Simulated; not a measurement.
Level of theory: DFT PBE, scalar-relativistic, plane waves, PAW. Settings: cutoff 420 eV, Γ-centred meshes spaced at most about 0.3 Å⁻¹, and about 0.25 Å⁻¹ or finer for metals (2π included), Gaussian smearing. No spin polarisation.

Each guess is relaxed in cell and atoms at zero pressure, on a coarse mesh first where it starts far from rest and then on a converged one. The steps can't lower the symmetry of the start, but it can rise. Energies are static (0 K, no zero-point motion).

Two unrelaxed guesses for Bi2O:

A.

```
Bi O
1.0
     4.85518    0.00000    0.00000
    -2.42759    4.20471    0.00000
     0.00000    0.00000    3.42249
Bi O
2 1
Direct
  0.33333 0.66667 0.50000
  0.66667 0.33333 0.50000
  0.00000 0.00000 0.00000
```

B.

```
Bi O
1.0
     1.80992    1.04496    5.91203
    -1.80992    1.04496    5.91203
     0.00000   -2.08992    5.91203
Bi O
2 1
Direct
  0.25000 0.25000 0.25000
  0.75000 0.75000 0.75000
  0.00000 0.00000 0.00000
```

**Question.** Do they relax into the same structure? If not, which is lower?

**Answer.** No. B ends lower, by 0.77 eV/atom. A: P6/mmm at 23.3 Å³/atom → P6/mmm at 24.3 Å³/atom; B: R-3m at 22.4 Å³/atom → R-3m (anti-cadmium chloride type) at 22.2 Å³/atom. Counting O atoms around Bi (those within 1.25 times the shortest such distance or 1.15 times the sum of covalent radii; the shortest distance is added where it is long for a bond), the end of A has Bi 6 from 3.4 Å and the end of B has Bi 3 from 2.6 Å. End of A. Conventional cell: a = 5.128 Å, c = 3.204 Å. Bi is surrounded by 3 Bi at 2.96 Å, 2 Bi at 3.20 Å and 6 O at 3.37 Å; O has 2 O at 3.20 Å and 12 Bi at 3.37 Å (long contacts). End of B. Conventional cell: a = 3.426 Å, c = 19.640 Å. Bi is surrounded by 3 O at 2.63 Å; O is surrounded by 6 Bi at 2.63 Å.

Ends held by symmetry can be saddle points. Neither end is the lowest form computed: that has space group P3_221 (No. 154) and lies 158 meV/atom below the better end. Spin–orbit coupling, which can matter for Bi, is left out. Some structure types and database cells were kept out of the candidates from the start, so a known form may be missing.
